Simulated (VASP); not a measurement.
**TaC: electric field gradients with PBE**

Crystal: TaC.

```xyz
2
Lattice="0.0000 2.3985 2.3985 2.3985 0.0000 2.3985 2.3985 2.3985 0.0000" Properties=species:S:1:pos:R:3 pbc="T T T"
Ta    0.0000    0.0000    0.0000
C     1.1993    1.1993    1.1993
```

The cell comes from a database or a generator and needn't be the stable form of this composition.

The cell isn't the ideal one: volume scaled by 0.98, PAW files.

- Program: VASP 6.6.1
- Task: electric field gradients
- Functional: PBE
- Potentials or basis: VASP PAW PBE potentials, release 64 (Ta_pv, C)
- Cutoff: 520 eV
- k mesh: 12 × 12 × 12
- Occupations: fermi-dirac, width 0.03 eV
- Spin: no spin polarisation
- Dipole correction: no
- Further INCAR settings: ALGO = Fast; EDIFF = 1e-08; NBANDS = 14

| Item | Value |
| --- | --- |
| Pressure | 5.2 GPa |
| Band gap on the k mesh | none (metal or under the smearing width) |

Levels at points of the mesh, in eV from the Fermi level:
```csv
k point,band 4,band 5,band 6,band 7,band 8,band 9,band 10,band 11
"(0.00, 0.00, 0.00)",-12.83,-4.56,-4.56,-4.56,1.34,1.34,2.76,8.19
"(0.50, 0.00, 0.00)",-10.96,-4.78,-3.88,-3.88,2.20,2.20,2.22,5.82
"(0.50, 0.50, 0.00)",-10.26,-6.37,-1.81,-1.81,-1.27,2.82,3.02,3.95
```

Electric field gradients, principal values (V/Å²):
```
atom    Vxx    Vyy     Vzz
1 Ta  0.000  0.000  -0.001
 2 C  0.000  0.000  -0.001
```

It took 39 s on 1 thread of Intel(R) Xeon(R) Platinum 8488C (Sapphire Rapids) (shared host), peak memory 0.17 GiB.

The run has no spin-orbit coupling, so splittings on Ta are missing.
